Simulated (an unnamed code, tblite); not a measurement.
# SrICl with GFN2-xTB from a Python script

These are simulated results from tblite 0.8.0, not measurements. The cell was built from a prototype and was relaxed with r2SCAN in plane waves (unnamed code). It may be hypothetical. It is a single sheet, repeated along a and b, with vacuum along c. All runs are without spin polarisation.

The sheet's in-plane cell has a = 4.591 Å, b = 4.591 Å (γ = 120.0°), and its outermost atoms lie 3.20 Å apart along the normal. Sr has 3 Cl at 2.95 Å and 3 I at 3.27 Å; Cl has 3 Sr at 2.95 Å; I has 3 Sr at 3.27 Å.

tblite solves periodic systems at the zone centre alone, so the script builds a cluster of 3×3×1 conventional cells (27 atoms), which folds in a coarse mesh of k points.

Input script:

```python
import json
from ase import Atoms
from ase.build import make_supercell
from ase.units import Bohr, GPa, Hartree
from tblite.interface import Calculator

atoms = Atoms(['Sr', 'Cl', 'I'],
              cell=[[4.591241, 0.0, -0.0], [-2.295621, 3.976132, 0.0], [-0.0, 0.0, 31.155831]],
              scaled_positions=[[-0.0, -0.0, 0.295538], [0.333333, 0.666667, 0.336906], [0.666667, 0.333333, 0.234167]],
              pbc=True)
cluster = make_supercell(atoms, [[3, 0, 0], [0, 3, 0], [0, 0, 1]])
calc = Calculator('GFN2-xTB', cluster.numbers, cluster.positions / Bohr, lattice=cluster.cell[:] / Bohr, periodic=cluster.pbc)
calc.set('temperature', 0.02 / Hartree)
calc.set('max-iter', 150)
res = calc.singlepoint()
levels = res.get('orbital-energies') * Hartree
nv = round(res.get('orbital-occupations').sum() / 2)
cells = len(cluster) // len(atoms)
out = {'energy_per_cell': res.get('energy') * Hartree / cells, 'homo': levels[nv - 1], 'lumo': levels[nv],
       'stress': (-res.get('virial') * Hartree / cluster.get_volume() / GPa).tolist(), 'charges': res.get('charges')[:len(atoms)].tolist(), 'electrons': 2 * nv / cells}
json.dump(out, open('results.json', 'w'))
for key, value in out.items():
    print(key, value)
```

Command: `python run.py`.

Output:

```
------------------------------------------------------------
  cycle        total energy    energy error   density error
------------------------------------------------------------
      1     -77.98948327340  -7.8019630E+01   5.2521639E-01
      2     -81.03484316542  -3.0453599E+00   1.0604243E+00
      3     -80.70139176562   3.3345140E-01   1.2741533E+00
      4     -79.97700402736   7.2438774E-01   8.1426893E-01
      5     -79.70828509389   2.6871893E-01   8.8249884E-01
      6     -81.60252014650  -1.8942351E+00   5.1304388E-02
      7     -81.57456101009   2.7959136E-02   1.1102117E-01
      8     -81.59521915557  -2.0658145E-02   5.9804401E-02
      9     -81.60475231139  -9.5331558E-03   2.4936828E-02
     10     -81.60589773826  -1.1454269E-03   1.6310630E-02
     11     -81.60677868022  -8.8094197E-04   5.4310136E-03
     12     -81.60684625076  -6.7570540E-05   6.0528979E-04
     13     -81.60684429963   1.9511369E-06   1.3760084E-03
     14     -81.60684787179  -3.5721639E-06   1.4118509E-03
     15     -81.60685183230  -3.9605092E-06   7.3628193E-04
     16     -81.60685186786  -3.5558244E-08   5.9371370E-04
     17     -81.60685122827   6.3959264E-07   6.8550623E-04
     18     -81.60685268844  -1.4601790E-06   7.2561268E-05
     19     -81.60685272575  -3.7302755E-08   2.1568256E-05
     20     -81.60685271001   1.5740625E-08   8.9362484E-05
     21     -81.60685271849  -8.4805976E-09   7.2723261E-05
     22     -81.60685272330  -4.8170534E-09   5.8762394E-05
     23     -81.60685273138  -8.0806331E-09   1.2660780E-06
------------------------------------------------------------

energy_per_cell -246.73728576748843
homo -12.290632039640968
lumo -7.814111858320411
stress [[-0.018648666841802122, -4.9345940092183345e-06, 2.6484470109787275e-06], [-4.9345940092341605e-06, -0.018655291904872195, -1.6553298838093183e-06], [2.648447010980954e-06, -1.6553298838159728e-06, -0.37117825230801493]]
charges [0.6330449705044333, -0.390344301591003, -0.2427030381102141]
electrons 16.0
```

The cycle table is in hartree for the whole cluster, and the lines after it are in eV (the energy for one cell). The printed stress is in GPa and positive in compression, and the pressure is its mean diagonal, here averaged over the vacuum too.

GFN2-xTB gives a gap of 4.48 eV. On the same cell, plane-wave PBE (unnamed code, 6×6×1 k points and the special points) gives a gap of 4.40 eV and r2SCAN a gap of 5.01 eV; on shared hosts these took about 15 and 39 core-seconds on the 3-atom cell. Spin-orbit coupling, left out in all these runs, can cut or reorder the gap by tenths of an eV, up to about 1 eV with Pb or Bi. xTB was fitted to molecules, so gaps, charges and pressures of solids can be far off, and the gap also depends on the size of the cluster.

xTB was fitted mostly to molecules, and a small cluster samples few k points, so gaps, pressures and kinks along a curve can be far from a solid's.

No spin-orbit coupling is included; it can move band edges with weight on the heavy atoms by tenths of an eV.
